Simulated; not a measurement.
Level of theory: DFT PBE, scalar-relativistic, plane waves, PAW. All cells share a 420 eV cutoff and Γ-centred k meshes spaced at most about 0.3 Å⁻¹ (about 0.25 or finer for metals, 2π included). No spin polarisation.

These are static total energies at zero pressure.

Two forms of Ti3Si2Br were relaxed alike.

A.

Space group P-3m1 (No. 164). a = 3.740 Å, b = 3.740 Å, c = 9.165 Å, α = 90.00°, β = 90.00°, γ = 120.00°
```json
{"atom": "Ti", "site": "1b", "symmetry": "-3m.", "x": "0.0000", "y": "0.0000", "z": "0.5000"}
{"atom": "Ti", "site": "2d", "symmetry": "3m.", "x": "0.6667", "y": "0.3333", "z": "0.2265"}
{"atom": "Si", "site": "2d", "symmetry": "3m.", "x": "0.6667", "y": "0.3333", "z": "0.6463"}
{"atom": "Br", "site": "1a", "symmetry": "-3m.", "x": "0.0000", "y": "0.0000", "z": "0.0000"}
```

B.

Space group P2_1/m (No. 11). a = 6.738 Å, b = 3.606 Å, c = 10.129 Å, α = 90.00°, β = 96.05°, γ = 90.00°
```json
{"atom": "Ti", "site": "2e", "symmetry": "m", "x": "0.6802", "y": "0.7500", "z": "0.5130"}
{"atom": "Ti", "site": "2e", "symmetry": "m", "x": "0.0111", "y": "0.7500", "z": "0.2899"}
{"atom": "Ti", "site": "2e", "symmetry": "m", "x": "0.6420", "y": "0.2500", "z": "0.2573"}
{"atom": "Si", "site": "2e", "symmetry": "m", "x": "0.0814", "y": "0.7500", "z": "0.5587"}
{"atom": "Si", "site": "2e", "symmetry": "m", "x": "0.6054", "y": "0.2500", "z": "0.6816"}
{"atom": "Br", "site": "2e", "symmetry": "m", "x": "0.7578", "y": "0.7500", "z": "0.0783"}
```

Question: Which is lower in energy, and by how much?

Answer: B is lower, by 130 meV/atom. A has space group P-3m1 (No. 164), 18.5 Å³/atom and no gap on its mesh; B has space group P2_1/m (No. 11), 20.4 Å³/atom and no gap. Counting Si or Ti atoms around Br (for each partner element, those within 1.25 times its shortest distance or 1.15 times the sum of covalent radii, where it is the nearest in units of that sum or under 1.3), A has Br 6 and B has Br 3. B holds Si–Si chains (shortest 2.37 Å); in A the shortest Si–Si distance is 3.44 Å. In A, around Ti on a site of symmetry -3m lie 6 Si at 2.54 Å; Si has 6 Ti at 2.45–2.54 Å; Br is surrounded by 6 Ti at 3.00 Å; 1 more site not described. In B, around Ti on its first site lie 6 Si at 2.57–2.69 Å; around Si on its first site lie 2 Si at 2.37 Å and 7 Ti at 2.49–2.71 Å; around Br lie 3 Ti at 2.60–2.73 Å; 3 more sites not described. Origin: A, invented; B, invented, then shaken at random and relaxed again.

Weakly bound directions are ill-defined at this level, which has no dispersion term (P2_1/m), and this can change margins and order among such cells. A magnetic state wasn't ruled out in cells without spin, among them P-3m1. Cells relaxed within their symmetry can be saddle points.
